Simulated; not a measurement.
Below is a relaxed structure of InSbO₂. The cell was found from a structure generator's guess, not taken from experiment.

Method: DFT PBE, scalar-relativistic, plane waves, PAW. Cutoff 420 eV, Γ-centred mesh, Gaussian smearing, no spin polarisation.

```xyz
4
Lattice="1.6741 0.9666 6.8164 -1.6741 0.9666 6.8164 0.0000 -1.9331 6.8164" Properties=species:S:1:pos:R:3 pbc="T T T"
In    0.0000    0.0000   10.2246
Sb    0.0000    0.0000    0.0000
O     0.0000    0.0000    2.2956
O     0.0000    0.0000   18.1536
```

Formation energies are uncorrected and refer to the elements' standard structures at the same level (O₂ as a molecule).

Question: What space group does it have?

Answer: R-3m (No. 166), the delafossite type. Conventional cell: a = 3.348 Å, c = 20.449 Å. In has 6 O at 2.23 Å; Sb has 2 O at 2.30 Å; O is surrounded by 3 In at 2.23 Å and 1 Sb at 2.30 Å.

Question: How far does it lie from the elements in energy?

Answer: −1.15 eV/atom. It lies below the elements, which doesn't yet make it stable against other compounds or structures.

Question: Is it a metal?

Answer: Yes, bands cross the Fermi level on the 18×18×18 mesh.

The last run used an 18×18×18 mesh for its 4-atom cell and Gaussian smearing of 0.10 eV. Spin–orbit coupling, which can matter for Sb, is left out. A structure relaxed within its symmetry needn't be a true minimum.

Wall times with 4 atoms in the input, where recorded: PBE single point, 1.5 s; PBE cell relaxation (3 runs), 10 s to 2.5 min each. They ran on one thread of AMD EPYC 9R45 (Zen 5). Launch command: `dft run input.yaml --threads 1 --pin off --max-ram 2560MiB --backend cpu --events-out ev --progress --plain --runs-dir out`. Each time covers all that its run computed. The hosts were shared, and the program was a development build.
